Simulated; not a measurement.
## Fe, simple cubic: geometry optimisation

The calculation used an electronic-structure code, DFT, RPBE, plane waves (420 eV) with PAW, scalar-relativistic. The PAW files were generated under PBE, with cores re-solved for the functional.

k-point mesh 13×13×13, Fermi-Dirac smearing 0.1 eV, no spin polarisation. Cell and atoms relax.

Starting structure:

```yaml
crystal:
  lattice:
    - [2.33426, 0.00000, 0.00000]
    - [0.00000, 2.33426, 0.00000]
    - [0.00000, 0.00000, 2.33426]
  atoms:
    - { symbol: Fe, position: [0.00000, 0.00000, 0.00000] }
```

**Question.** What cell does the relaxation end in?

**Answer.** Pm-3m with a = 2.288 Å; 11.98 Å³ per atom against 12.72 at the start (-5.8 %).

**Question.** How much energy does the relaxation gain?

**Answer.** 24.2 meV per atom.

Spin polarisation is off here; a magnetic state may lie lower.

The RPBE relaxation behind this took 1.9 s (wall time) on 2 threads of Intel Xeon Platinum 8375C (Ice Lake). The host was shared with other jobs. The program was a development build.
